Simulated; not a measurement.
The system is VS2.

```
V S
1.0
     3.46416    0.00000    0.00000
    -1.73208    3.00005    0.00000
     0.00000    0.00000    5.58840
V S
1 2
Cartesian
  0.0000 0.0000 0.0000
  0.0000 2.0000 1.4083
  1.7321 1.0000 4.1801
```

The cell was built by a generator and isn't the measured one.

- Program: an electronic-structure code
- Task: relaxation of cell and atoms
- Functional: LDA
- Potentials or basis: built-in PAW
- Cutoff: 420 eV (not typed: the program's choice for these potentials)
- k mesh: 7 × 7 × 4
- Occupations: fermi-dirac, width 0.05 eV
- Spin: collinear spin, ferromagnetic start
- Starting moments: [2.0, 0.0, 0.0] μB

At the start: volume 19.36 Å³/atom.

**Question.** How do energy, volume and symmetry change on relaxing?

**Answer.** It ends after 6 steps and the volume is 15.38 Å³/atom (-20.5 %); space group P-3m1 (No. 164, to 0.05 Å); moment 0.00 μB per cell.

Step by step:
| step | energy change (eV) | largest force (eV/Å) | volume (Å³) |
| --- | --- | --- | --- |
| 1 | 0.0000 | 1.0266 | 58.08 |
| 2 | -0.5229 | 0.0878 | 51.81 |
| 3 | -0.7471 | 0.2064 | 46.68 |
| 4 | -0.7534 | 0.0395 | 45.89 |
| 5 | -0.7542 | 0.0011 | 46.15 |
| 6 | -0.7531 | 0.0008 | 46.15 |

Final structure:
```xyz
3
Lattice="3.1010 0.0000 0.0000 -1.5505 2.6855 0.0000 0.0000 0.0000 5.5422" Properties=species:S:1:pos:R:3 pbc="T T T"
V     0.0000    0.0000    0.0000
S     0.0000    1.7904    1.4568
S     1.5505    0.8952    4.0854
```

Caveat: the volume moved by over 15 %; the plane-wave basis is chosen anew once the cell has moved, so the energies of steps on either side of that aren't comparable; the PAW data sets come from PBE, with cores solved anew for the run's functional, which leaves a small shift of forces and pressure; the starting moments weren't kept.

Cost: the LDA cell relaxation behind this (3 atoms in its input) took 11 s of wall time on 2 threads of Arm Neoverse V2, with a peak memory of 0.36 GiB. The command was `dft run input.yaml --threads 2 --pin off --max-ram 5632MiB --backend cpu --events-out ev --progress --plain --runs-dir out`. The host was shared, and the program was a development build.
